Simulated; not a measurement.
input.yaml

```yaml
crystal:
  lattice:
    - [3.9315594096, 0.0, 0.0]
    - [-1.9657797048, 3.4048303252, 0.0]
    - [0.0, 0.0, 33.9866666624]
  atoms:
    - { symbol: Ga, position: [0.3333333333, 0.6666666667, 0.482355179] }
    - { symbol: P, position: [0.6666666667, 0.3333333333, 0.4602070148] }
    - { symbol: Cl, position: [0.3333333333, 0.6666666667, 0.5455056435] }
    - { symbol: Cl, position: [0.6666666667, 0.3333333333, 0.3994370669] }
  periodic: [true, true, false]
basis:
  ecutwfc: 420
kpoints:
  mp_grid: { grid: [9, 9, 1] }
  band_path:
    path:
      - [0, 0, 0]
      - [0.5, 0, 0]
      - [0.333333333333, 0.333333333333, 0]
      - [0, 0, 0]
    npoints: 8
hamiltonian:
  xc: pbe
  dispersion: d3bj
scf:
  occupations: { method: gaussian, width: 0.02 }
output:
  forces: true
  stress: true
  eigenvalues: true
efield:
  axis: 3
  amplitude: 0.1
```

It can be run as
```bash
dft run input.yaml --threads 1 --pin off --backend cpu --events-out ev --progress --plain --runs-dir out  # memory cap (--max-ram) not shown
```

All numbers below come from an electronic-structure code, DFT PBE+D3(BJ), scalar-relativistic, plane waves, PAW.

From the run's log, abridged (iterations and final results):

```
SCF iter   1: F=—  HF=-6701.432161 eV  |F-HF|=—  |Δ(HF+E_count)|=         —  Δρ=1.83e-2  dr2=1.95e0  ethr=3.10e-3  p=0.048 e·Å  V_vac-E_F(+/−)=6.29/5.11 eV  ⟨swp⟩=11.8  Hψ=1869  notcnv=0
efield: sawtooth ramp at fractional position 0.7519 (placed from the atoms, in the widest stretch of the axis that holds none; the zero of the levels goes with the place), width 0.4412; the density the first Hamiltonian is built on has a dipole p = 0.048 e·Å; `efield.dipole_correction` is off, so that where the cell repeats along the axis the dipole's images put a field D = 1.91e-2 V/Å through it; the planar-averaged density in the ramp window peaks in size at 3.2e-6 e/Å³
SCF iter   2: F=—  HF=-6701.097121 eV  |F-HF|=—  |Δ(HF+E_count)|=   3.35e-1  Δρ=9.96e-3  dr2=8.94e-1  ethr=3.10e-3  p=-0.174 e·Å  V_vac-E_F(+/−)=8.00/3.82 eV  ⟨swp⟩=4.2  Hψ=582  notcnv=0
SCF iter   3: F=—  HF=-6701.033034 eV  |F-HF|=—  |Δ(HF+E_count)|=   6.41e-2  Δρ=5.89e-3  dr2=4.08e-1  ethr=2.79e-3  p=0.008 e·Å  V_vac-E_F(+/−)=6.45/4.73 eV  ⟨swp⟩=3.8  Hψ=481  notcnv=0
SCF iter   4: F=—  HF=-6700.981159 eV  |F-HF|=—  |Δ(HF+E_count)|=   5.19e-2  Δρ=2.24e-3  dr2=3.01e-2  ethr=1.27e-3  p=-0.068 e·Å  V_vac-E_F(+/−)=6.88/4.13 eV  ⟨swp⟩=3.3  Hψ=482  notcnv=0
SCF iter   5: F=—  HF=-6700.975191 eV  |F-HF|=—  |Δ(HF+E_count)|=   5.97e-3  Δρ=6.22e-4  dr2=1.29e-3  ethr=9.40e-5  p=-0.076 e·Å  V_vac-E_F(+/−)=7.01/4.16 eV  ⟨swp⟩=3.7  Hψ=553  notcnv=0
SCF iter   6: F=—  HF=-6700.975747 eV  |F-HF|=—  |Δ(HF+E_count)|=   5.56e-4  Δρ=2.13e-4  dr2=1.45e-4  ethr=4.02e-6  p=-0.077 e·Å  V_vac-E_F(+/−)=7.00/4.13 eV  ⟨swp⟩=2.6  Hψ=500  notcnv=0
SCF iter   7: F=—  HF=-6700.975818 eV  |F-HF|=—  |Δ(HF+E_count)|=   7.18e-5  Δρ=7.25e-5  dr2=1.72e-5  ethr=4.53e-7  p=-0.077 e·Å  V_vac-E_F(+/−)=7.00/4.13 eV  ⟨swp⟩=2.5  Hψ=498  notcnv=0
SCF iter   8: F=—  HF=-6700.975892 eV  |F-HF|=—  |Δ(HF+E_count)|=   7.38e-5  Δρ=1.71e-5  dr2=1.17e-6  ethr=5.38e-8  p=-0.077 e·Å  V_vac-E_F(+/−)=7.00/4.13 eV  ⟨swp⟩=2.8  Hψ=506  notcnv=0
SCF iter   9: F=—  HF=-6700.975894 eV  |F-HF|=—  |Δ(HF+E_count)|=   1.51e-6  Δρ=4.36e-6  dr2=1.22e-7  ethr=3.66e-9  p=-0.077 e·Å  V_vac-E_F(+/−)=7.00/4.13 eV  ⟨swp⟩=3.0  Hψ=488  notcnv=0
SCF iter  10: F=-6700.975894 eV  HF=-6700.975894 eV  |F-HF|=5.01e-9  |Δ(HF+E_count)|=   1.01e-7  Δρ=1.64e-6  dr2=1.79e-8  ethr=3.13e-10  p=-0.077 e·Å  V_vac-E_F(+/−)=7.00/4.13 eV  ⟨swp⟩=10.3  Hψ=1441  notcnv=0
SCF 1 converged in 10 iterations: F = -6700.975894 eV  dr2 = 1.79e-8
efield: sawtooth ramp at fractional position 0.7519 (kept from the solve that this one continues, or follows in the run), width 0.4412; the density the first Hamiltonian is built on has a dipole p = -0.077 e·Å; `efield.dipole_correction` is off, so that where the cell repeats along the axis the dipole's images put a field D = -3.05e-2 V/Å through it; the planar-averaged density in the ramp window peaks in size at 3.4e-6 e/Å³
SCF converged after 10 iterations
Free energy (F): -6700.975894 eV
Harris-Foulkes:  -6700.975894 eV  (|F-HF|=5.01e-9)
Internal energy: -6700.975894 eV  (E = F + TS)
E sigma→0 (E₀):  -6700.975894 eV
Fermi energy:    -5.599201 eV
Dipole field:    D = -0.030464 V/Å  (p = -0.076594 e·Å, saw-weighted)
Work function:   not extracted (applied field tilts the vacuum); planar V_es + V_field profile in the machine report
Levels:          The Fermi level and band energies are counted from a zero that moves with the ramp; work functions are not
--- Per-component energies (eV) ---
  E_band       = -474.077822
  E_kinetic    = 506.560558
  E_local      = -48013.499159  (includes V_loc(G=0)·N_el)
  E_nonlocal   = 516.542853
  E_hartree    = 23645.418023
  E_xc         = -343.235195
  E_vxc        = -360.625560  (∫ρ·V_xc dr)
  E_paw        = -3877.646073  (= ΣΔE_a)
  E_vpaw       = -414.126633  (= ΣTr[D̂ρ^β])
  E_aug_tail   = 0.000074  (compensation charges beyond the density's cutoff)
  E_efield     = 0.007659  (sawtooth field / dipole correction)
  E_vefield    = 0.235941  (∫n·V_field dr)
  E_ewald      = 20865.552325
  E_disp       = -0.676959  (pairwise vdW)
  E_smearing   =  0.000000  (= −TS)
--- Forces (eV/Å), atoms counted from 1 ---
  atom   1  Ga     0.00000000     0.00000000     0.03946815
  atom   2  P      0.00000000     0.00000000     0.02496033
  atom   3  Cl     0.00000000     0.00000000    -0.03109833
  atom   4  Cl     0.00000000     0.00000000    -0.03340087
--- 2D stress c σ (N/m, compression-positive) ---
       -0.004160       0.000000       0.000000
        0.000000      -0.004160       0.000000
        0.000000       0.000000       0.000000
  P = ½ c Tr σ = -0.0042 N/m
--- Band table (eV; the first three rows and the last of 12) ---
  k-point 0: bands = ["-22.5292", "-21.2275", "-20.6718", "-20.6718", "-20.5843", "-20.5843", "-19.9302", "-17.2542", "-12.2734", "-9.4544", "-9.3350", "-9.3350", "-7.4555", "-7.4555", "-6.3847", "-6.3847", "-4.8138", "-3.9972", "-1.7015", "-1.7015"]
  k-point 1: bands = ["-22.5083", "-21.2213", "-20.6771", "-20.6675", "-20.5859", "-20.5843", "-19.9001", "-17.1657", "-12.2603", "-9.6267", "-9.4885", "-9.3947", "-7.7505", "-7.5303", "-6.9567", "-6.4942", "-4.2858", "-3.6951", "-1.8143", "-1.3113"]
  k-point 2: bands = ["-22.4549", "-21.2056", "-20.6894", "-20.6567", "-20.5900", "-20.5838", "-19.8240", "-16.9106", "-12.2633", "-10.3551", "-9.6386", "-9.5446", "-8.3062", "-7.7150", "-7.5823", "-6.7058", "-3.9233", "-3.4682", "-1.2735", "-0.8157"]
  k-point 11: bands = ["-22.3244", "-21.1687", "-20.7050", "-20.6408", "-20.5926", "-20.5884", "-19.6456", "-15.9692", "-12.7824", "-11.1879", "-10.8757", "-9.9636", "-8.9840", "-8.4500", "-8.0353", "-7.7007", "-3.2501", "-1.6604", "-0.7326", "-0.2023"]
```

The calculation finished and met its thresholds.

The PBE+D3(BJ) single point behind this (4 atoms in its input) took 25 s on one thread (processor not recorded). The program was a development build.
